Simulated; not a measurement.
Input

```yaml
crystal:
  lattice:
    - [0.0, 2.0158423276, 2.0158423276]
    - [2.0158423276, 0.0, 2.0158423276]
    - [2.0158423276, 2.0158423276, 0.0]
  atoms:
    - { symbol: Pd, position: [0.0, 0.0, 0.0] }
hamiltonian:
  xc: blyp
  pseudopotentials:
    kind: paw
    paw:
      Pd: "pseudopotentials/Pd.paw"
basis:
  ecutwfc: 420
  fft_grid_basis: typed
kpoints:
  mp_grid: { grid: [22, 22, 22], shift: [0, 0, 0] }
magnetization:
  spin_polarized: false
scf:
  occupations: { method: fermi_dirac, width: 0.1 }
```

and its output:

```
Engine: dft, x86_64-unknown-linux-gnu
Pseudopotentials: kind: paw
Pseudopotential: Pd, paw, valence charge 18, recommended cutoff 420 eV (normal) 
Functional definition: BLYP
  parameter beta = 0.0042
  parameter a = 0.04918
  parameter b = 0.132
  parameter c = 0.2533
  parameter d = 0.349
  exchange = b88_x(beta = beta)
  correlation = lyp_c(a = a, b = b, c = c, d = d)
Crystal: 1 atoms, lattice volume = 16.383 Å³
Basis set: ecut = 420 eV, 331 PW (Γ), exchange–correlation on 40×40×40 points (8 copies of the dense FFT grid, shifted against one another)
Bands: 13, of which v1, the nominal top of the filled ones, is band 9 counted from 1 (8 counted from 0)
Symmetry: 48 space group operations
Space group: Fm-3m (ITA 225), of the structure as read, at distance tolerance 2.5e-5 Å
k-points: 328 of 10648
Non-local potential: Pd, projectors of the file, l = 0: 2, l = 1: 2, l = 2: 2, l = 3: 1
PAW form: soft (Blöchl's): semilocal exchange-correlation on the pseudo side does not see the compensation charge
PAW frozen core: Pd, regenerated for the run's functional, and the local potential with it (the file was generated under x = pbe(κ = 0.804, μ = 0.2195149727645171), c = pbe(β = 0.06672455060314922))
PAW one-centre angular grid: Pd, 590 points (default); XC on 64 Gauss nodes
Initial density: superposition of atomic densities (neutral atoms: chi_scale 0, normalization atom), corrected by the library's trained network
Initial wavefunctions: pseudopotential atomic-orbital guess
Functional: x = b88, c = lyp
SCF iter   1: F=—  HF=-6987.632126 eV  |F-HF|=—  |Δ(HF+E_count)|=         —  Δρ=1.28e-2  dr2=2.88e-2  ethr=1.77e-3  ⟨swp⟩=5.0  Hψ=24756  notcnv=0
SCF iter   2: F=—  HF=-6987.626159 eV  |F-HF|=—  |Δ(HF+E_count)|=   5.97e-3  Δρ=4.73e-3  dr2=2.87e-3  ethr=1.60e-4  ⟨swp⟩=1.0  Hψ=6891  notcnv=0
SCF iter   3: F=—  HF=-6987.626313 eV  |F-HF|=—  |Δ(HF+E_count)|=   1.54e-4  Δρ=1.59e-3  dr2=2.85e-4  ethr=1.59e-5  ⟨swp⟩=1.0  Hψ=4306  notcnv=0
SCF iter   4: F=—  HF=-6987.626422 eV  |F-HF|=—  |Δ(HF+E_count)|=   1.09e-4  Δρ=1.91e-4  dr2=3.95e-6  ethr=1.58e-6  ⟨swp⟩=2.3  Hψ=5744  notcnv=0
SCF iter   5: F=—  HF=-6987.626422 eV  |F-HF|=—  |Δ(HF+E_count)|=   5.31e-7  Δρ=1.18e-5  dr2=7.27e-9  ethr=2.19e-8  ⟨swp⟩=2.5  Hψ=6802  notcnv=0
SCF iter   6: F=-6987.626422 eV  HF=-6987.626422 eV  |F-HF|=5.20e-10  |Δ(HF+E_count)|=   6.13e-9  Δρ=2.26e-6  dr2=8.30e-10  ethr=4.04e-11  ⟨swp⟩=1.0  Hψ=12811  notcnv=0
SCF 1 converged in 6 iterations: F = -6987.626422 eV  dr2 = 8.30e-10
SCF converged after 6 iterations
Free energy (F): -6987.626422 eV
Harris-Foulkes:  -6987.626422 eV  (|F-HF|=5.20e-10)
Internal energy: -6987.557128 eV  (E = F + TS)
E sigma→0 (E₀):  -6987.591775 eV
Entropy (-TS):   -0.069295 eV (-69.295 meV/atom)
Fermi energy:    17.659961 eV
--- Per-component energies (eV) ---
  E_band       = -168.719008
  E_kinetic    = 513.076345
  E_local      = -1897.632924  (includes V_loc(G=0)·N_el)
  E_nonlocal   = 216.098143
  E_hartree    = 767.042564
  E_xc         = -165.351495
  E_vxc        = -207.030426  (∫ρ·V_xc dr)
  E_paw        = -3768.064368  (= ΣΔE_a)
  E_vpaw       = -327.313838  (= ΣTr[D̂ρ^β])
  E_aug_tail   = 0.000150  (compensation charges beyond the density's cutoff)
  E_ewald      = -2652.812370
  E_core_change = 0.086828  (= ΣΔE_core)
  E_smearing   = -0.069295  (= −TS)
  E_closure    = -0.000000  (closes the sum)
  Σ components = -6987.626422   (vs F -6987.626422, Δ=0.00e0)
```

The run behind this took 4.8 s on one thread (processor not recorded). The program was a development build.
